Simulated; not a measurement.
# Two states of CoO

```
CELL_PARAMETERS angstrom
4.34284 2.17142 2.17142
2.17142 4.34284 2.17142
2.17142 2.17142 4.34284
ATOMIC_POSITIONS crystal
Co 0.00000 0.00000 0.00000
Co 0.50000 0.50000 0.50000
O 0.25000 0.25000 0.25000
O 0.75000 0.75000 0.75000
```

Method: PBE, with U_eff = 4.05 eV on Co d (all-electron-ortho-atomic projectors); PAW, plane waves to 420 eV, 7×7×7 Γ-centred mesh, fermi-dirac occupations (width 0.014 eV), atoms fixed.

State A: Co1 up, Co2 up (collinear spin). State B: Co1 up, Co2 down (collinear spin).

Compare the two self-consistent states.

State B is lower by 35.7 meV an atom at zero smearing.

| state | free energy (meV/atom) | largest moment in a small sphere (μB) | net moment (μB/cell) | gap on mesh (eV) | pressure (GPa) | largest force (eV/Å) |
| --- | --- | --- | --- | --- | --- | --- |
| A | 35.7 | 2.63 | 6.00 | 1.22 | -1.1 | 0.00 |
| B | 0.0 | 2.58 | 0.00 | 2.19 | -3.0 | 0.00 |

Origin: a known structure type with other elements, at an estimated volume, so it need not be a known compound. Caveats: gaps of Fe, Co and Ni magnets come out low on these datasets; an odd or shifted mesh can miss the band edges, so this level's true gap may be smaller.

Time and hardware: of two timed runs behind this (inputs of 4 atoms), the shorter took 30 s of wall time and the longer 71 s, on one thread (processor not recorded). The program was a development build.
